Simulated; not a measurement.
Cd2SO as one 4-atom ordering (R-3m) on the rocksalt lattice, relaxed with r2SCAN: 3 runs in a plane-wave code, each a construction of maximally localised Wannier functions. Space group R-3m (No. 166), trigonal; a = 3.604 Å, c = 17.535 Å in the conventional setting, 16.44 Å³ an atom. Around O lie 6 Cd at 2.44 Å; around S lie 6 Cd at 2.66 Å; around Cd lie 3 O at 2.44 Å and 3 S at 2.66 Å. Spin-unpolarised throughout. Whether this structure exists isn't addressed.

```yaml
crystal:
  lattice:
    - [1.80209, 1.04043, 5.84499]
    - [-1.80209, 1.04043, 5.84499]
    - [0.00000, -2.08087, 5.84499]
  atoms:
    - { symbol: O, position: [0.00000, 0.00000, 0.00000] }
    - { symbol: S, position: [0.50000, 0.50000, 0.50000] }
    - { symbol: Cd, position: [0.26083, 0.26083, 0.26083] }
    - { symbol: Cd, position: [0.73917, 0.73917, 0.73917] }
```

Windows count from the Fermi level (the cell has no gap); a dash means that no such window was set (without an outer window there is no disentanglement). Rows marked drawn have settings drawn at random (some not listed).

```tsv
functional	SCF mesh	trial orbitals	functions	mesh	window (eV)	frozen (eV)	settings	Ω total (Å²)	Ω invariant (Å²)	largest spread (Å²)	least projectability	interpolation miss of the model's filled bands (eV, to the nearest computed level)
PBE	6×6×6	Cd d	10	6×6×6	–	–	chosen	10.07	9.84	1.33	0.76	0.010
r2SCAN	6×6×6	Cd d	10	6×6×6	–	–	chosen	9.71	9.51	1.30	0.76	0.010
PBE	6×6×6	Cd d, O p, S p	16	6×6×6	-16.0 to +8.9	–	drawn	12.52	12.40	1.60	0.91	1.181
```

1 of the rows take their functions from a window without a frozen part or with a poor projection: such a subspace needn't follow the bands named, so its spread can't be set beside the others.

A dash in the last column means that the miss wasn't evaluated.

The runs are scalar-relativistic, without spin-orbit coupling.

Time and hardware: 3 timed runs behind this (inputs of 4 atoms) needed 3.4 to 7.5 s of wall time each, on 4 threads of Arm Neoverse V2. Launch command: `dft run input.yaml --threads 4 --pin off --max-ram 3686MiB --backend cpu --events-out ev --progress --plain --runs-dir out`. The hosts were shared, and the program was a development build.
